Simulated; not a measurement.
Two states of VPt3

```xyz
16
Lattice="4.0663 0.0000 0.0000 -0.1217 3.8592 0.0000 0.0000 0.0000 26.5408" Properties=species:S:1:pos:R:3 pbc="T T T"
V     3.9539    0.0602    2.9682
V    -0.0879    3.5769    7.0694
V     3.8766    3.5746   10.8622
V     3.5698    3.3595   15.0374
Pt    1.7321    3.7210    0.9275
Pt    1.8429    3.6452    4.9778
Pt    1.6840    3.3991    9.0357
Pt    1.8378    3.2238   12.8361
Pt    1.7389    1.8917    3.0469
Pt    1.7934    1.6154    7.0074
Pt    1.9637    1.4925   10.8891
Pt    1.6355    1.2294   14.9882
Pt   -0.0342    1.8695    0.9267
Pt    4.0034    1.6499    4.9055
Pt    3.9347    1.5876    8.7767
Pt    3.8316    1.3521   12.8148
```

Single point with PBE. Cutoff 420 eV, PAW datasets, 5×5×1 Γ-centred k mesh, gaussian filling (width 0.013 eV).

State A: V1 up, V2 down, V3 up, V4 down (collinear spin). State B: V1 up, V2 up, V3 up, V4 up (collinear spin).

Compare the two self-consistent states.

State B is lower by 10.3 meV an atom at zero smearing.

```csv
state,free energy (meV/atom),largest moment in a small sphere (μB),net moment (μB/cell),gap on mesh (eV),pressure (GPa),largest force (eV/Å)
A,10.3,2.00,1.19,metal,-4.1,2.35
B,0.0,2.02,5.75,metal,-4.1,2.32
```

Origin: a slab in vacuum, so it need not be a known compound. Caveats: the exchange-correlation potential is rough where the density is thin; the k mesh is coarse if the cell is a metal; atoms or cell far from equilibrium; stress is the mean over slab and vacuum.

Timing: two timed runs behind this (inputs of 16 atoms) needed 3 min of wall time each, on 4 threads (processor not recorded). The program was a development build.
